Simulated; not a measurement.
All numbers below come from DFT PBE, scalar-relativistic, plane waves, PAW. Settings: cutoff 420 eV, Γ-centred meshes spaced at most about 0.3 Å⁻¹, and about 0.25 Å⁻¹ or finer for metals (2π included), Gaussian smearing. No spin polarisation in the final relaxations.

Temperature and zero-point effects are left out. All come from trial cells, and lower structures may exist.

**Question.** Order these relaxed structures of MgZrC by energy, lowest first, with the energy over the lowest of them.
1.

```
CELL_PARAMETERS angstrom
3.27301 0.00000 0.00000
0.00000 3.27301 0.00000
0.00000 0.00000 4.50626
ATOMIC_POSITIONS crystal
Mg 0.50000 0.50000 0.50000
Zr 0.00000 0.00000 0.00000
C 0.50000 0.50000 0.00000
```

2.

```
CELL_PARAMETERS angstrom
3.72981 0.00000 0.00000
-1.86490 3.23011 0.00000
0.00000 0.00000 4.66316
ATOMIC_POSITIONS crystal
Mg 0.00000 0.00000 0.00000
Zr 0.66667 0.33333 0.50000
C 0.33333 0.66667 0.50000
```

3.

```
CELL_PARAMETERS angstrom
3.40564 0.00000 0.00000
0.00000 5.40155 0.00000
0.00000 0.00000 5.33508
ATOMIC_POSITIONS crystal
Mg 0.50000 0.58570 0.43056
Mg 0.00000 0.41430 0.93056
Zr 0.50000 0.91956 0.88856
Zr 0.00000 0.08044 0.38856
C 0.50000 0.24137 0.18092
C 0.00000 0.75863 0.68092
```

4.

```
CELL_PARAMETERS angstrom
3.38256 0.00000 0.00000
-1.69128 2.92938 0.00000
0.00000 0.00000 5.22913
ATOMIC_POSITIONS crystal
Mg 0.33333 0.66667 0.57547
Zr 0.66667 0.33333 0.11658
C 0.00000 0.00000 0.30796
```

**Answer.** 1 (0 meV/atom), 4 (138 meV/atom), 3 (191 meV/atom), 2 (538 meV/atom). Forms: 1 P4/mmm; 4 P3m1; 3 Pmn2_1; 2 P-6m2. Counting C atoms around Mg and Zr (those within 1.25 times the shortest such distance or 1.15 times the sum of covalent radii; the shortest distance is added where it is long for a bond): cell 1 has Mg 2, Zr 4; cell 4 has Mg 3, Zr 3; cell 3 has Mg 3, Zr 3; cell 2 has Mg 6 from 3.2 Å, Zr 3.

With atoms moved at random, P3m1 came back. Other cells relaxed within their symmetry can be saddle points. Some structure types and database cells were kept out of the candidates from the start, so a known form may be missing.

Cost: 4 of the runs behind this (PBE cell relaxation; inputs of 3 to 6 atoms) took 40 s to 3.2 min of wall time each, on one thread of Arm Neoverse V1. Launch command: `dft run input.yaml --threads 1 --pin off --max-ram 2560MiB --backend cpu --events-out ev --progress --plain --runs-dir out`. The hosts were shared with other jobs. The program was a development build.
